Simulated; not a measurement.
HgTe under strain: Field gradients at the nuclei

The cell is a COD entry, relaxed with PBE at fixed cell and then changed (z compressed by 3 %, ions relaxed).

```
Hg Te
1.0
     0.00000    3.22350    3.12679
     3.22350    0.00000    3.12679
     3.22350    3.22350    0.00000
Hg Te
1 1
Direct
  0.00000 0.00000 0.00000
  0.25000 0.25000 0.25000
```

Atom numbers follow the list; atoms alike are taken as one site, whose name carries the number of the first.

Method: Kohn–Sham DFT, PBE, plane waves and PAW, scalar-relativistic, 420 eV cutoff, Γ-centred 13×13×13 k-points, Fermi–Dirac smearing 0.05 eV.

Conventions: |V_zz| ≥ |V_yy| ≥ |V_xx|, η = (V_xx − V_yy)/V_zz, C_Q = eQV_zz/h. ν_Q = 3|C_Q|/[2I(2I − 1)].

²⁰¹Hg: I = 3/2, Q = 387.0 mb. Quadrupole moments are those of Pyykkö's year-2017 table.

```
site  atoms (order as listed)     first shell  C_Q (MHz)     η  ν_Q (MHz)
  Hg                        1  4 Te at 2.76 Å       16.3  0.00       8.16
```

An axis of threefold or higher order runs through Hg, so V_zz lies along it and η is zero.

Te has no stable isotope with a ground-state quadrupole moment in the table, so these sites are left out.

Spin–orbit coupling is left out, which by the program's warning shifts gradients at and beside heavy atoms such as Hg by some per cent, and by up to a factor of two. With a gap of 0.10 eV under a smearing of 0.05 eV the band edges are partly filled, so small gradients can hang on the smearing and the k-mesh. At this changed cell the PBE pressure is 6 GPa.

The relaxation (1 step) took 21 s of wall time (21 s of CPU time) and 0.67 GiB at its peak, on 1 thread of AMD EPYC 9R14 (Zen 4) (x86_64; 16 cores open to the job, memory cap 3.0 GiB, no GPU), a shared host with a load of 0.4 a core.
